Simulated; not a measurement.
Crystal: SiTe.

```xyz
2
Lattice="3.7680 0.0000 0.0000 0.0000 3.7680 0.0000 0.0000 0.0000 3.7680" Properties=species:S:1:pos:R:3 pbc="T T T"
Si    0.0000    0.0000    0.0000
Te    1.8840    1.8840    1.8840
```

The cell was built by a generator and needn't be a form met in nature.

| Property | Result |
| --- | --- |
| Program | unnamed code |
| Task | relaxation of cell and atoms |
| Functional | HSEsol |
| Potentials or basis | built-in PAW |
| Cutoff | 420 eV (not typed: the program's choice for these potentials) |
| k mesh | 4 × 4 × 4 |
| Occupations | fermi-dirac, width 0.05 eV |
| Spin | no spin polarisation |

At the start: volume 26.75 Å³/atom.

Task: How do energy, volume and symmetry change on relaxing?

Result: It ends after 6 steps and the volume is 21.72 Å³/atom (-18.8 %); space group Pm-3m (No. 221, to 0.05 Å).

Step by step:
| step | energy change (eV) | largest force (eV/Å) | volume (Å³) |
| --- | --- | --- | --- |
| 1 | 0.0000 | 0.0000 | 53.50 |
| 2 | -0.2966 | 0.0000 | 46.05 |
| 3 | -0.3101 | 0.0000 | 41.57 |
| 4 | -0.3300 | 0.0000 | 43.64 |
| 5 | -0.3302 | 0.0000 | 43.45 |
| 6 | -0.3287 | 0.0000 | 43.45 |

Final structure:
```cif
data_structure
_symmetry_space_group_name_H-M 'P 1'
_symmetry_Int_Tables_number 1
_cell_length_a 3.5155
_cell_length_b 3.5155
_cell_length_c 3.5155
_cell_angle_alpha 90.000
_cell_angle_beta 90.000
_cell_angle_gamma 90.000
_cell_volume 43.45
loop_
_atom_site_label
_atom_site_type_symbol
_atom_site_fract_x
_atom_site_fract_y
_atom_site_fract_z
_atom_site_occupancy
Si1 Si 0.00000 0.00000 0.00000 1
Te1 Te 0.50000 0.50000 0.50000 1
```

Caveat: the k mesh is coarse (spacing up to 0.42 Å⁻¹), so the values aren't converged, least of all with exact exchange; the volume moved by over 15 %; the plane-wave basis is chosen anew once the cell has moved, so the energies of steps on either side of that aren't comparable; the PAW data sets come from PBE, with cores solved anew for the run's functional, which leaves a small shift of forces and pressure.

Run time: a run of the HSEsol cell relaxation behind this (2 atoms in its input) took 61 s (wall time) on 2 threads of Intel Xeon Platinum 8259CL (Skylake/Cascade Lake), with a peak memory of 0.81 GiB. Launch command: `dft run input.yaml --threads 2 --pin off --max-ram 5632MiB --backend cpu --events-out ev --progress --plain --runs-dir out`. The host was shared, so the time is rough. The program was a development build.
